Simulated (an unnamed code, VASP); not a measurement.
Ni in VASP and in the unnamed code

```
CELL_PARAMETERS angstrom
-1.35708 1.35708 1.35708
1.35708 -1.35708 1.35708
1.35708 1.35708 -1.35708
ATOMIC_POSITIONS crystal
Ni 0.00000 0.00000 0.00000
```

Alike in both runs: task single point; functional PBEsol; k mesh 18 × 18 × 18; occupations fermi-dirac, width 0.1 eV; no spin polarisation.

```csv
,VASP,unnamed code
version,VASP 6.6.1,unnamed code
potentials or method,"VASP PAW PBE potentials, release 64 (Ni)","plane waves (420 eV) with PAW, scalar-relativistic"
plane-wave cutoff (eV),520,420
valence electrons in the cell,10,18
```

```csv
,VASP,unnamed code,unnamed code less VASP
pressure (GPa),10.0,10.2,+0.13
```

The functional is the same, so the differences come from potentials, cutoffs and numerics. The two sets of potentials don't hold the same shells in valence. The unnamed code warned: «pseudo_functional_mismatch».

Caveats: the PAW data sets were made with another functional, which shifts forces and pressure a little (VASP); the run has no spin polarisation. Spin polarisation is off, so any magnetic state and its effect on volume and gap are missing.
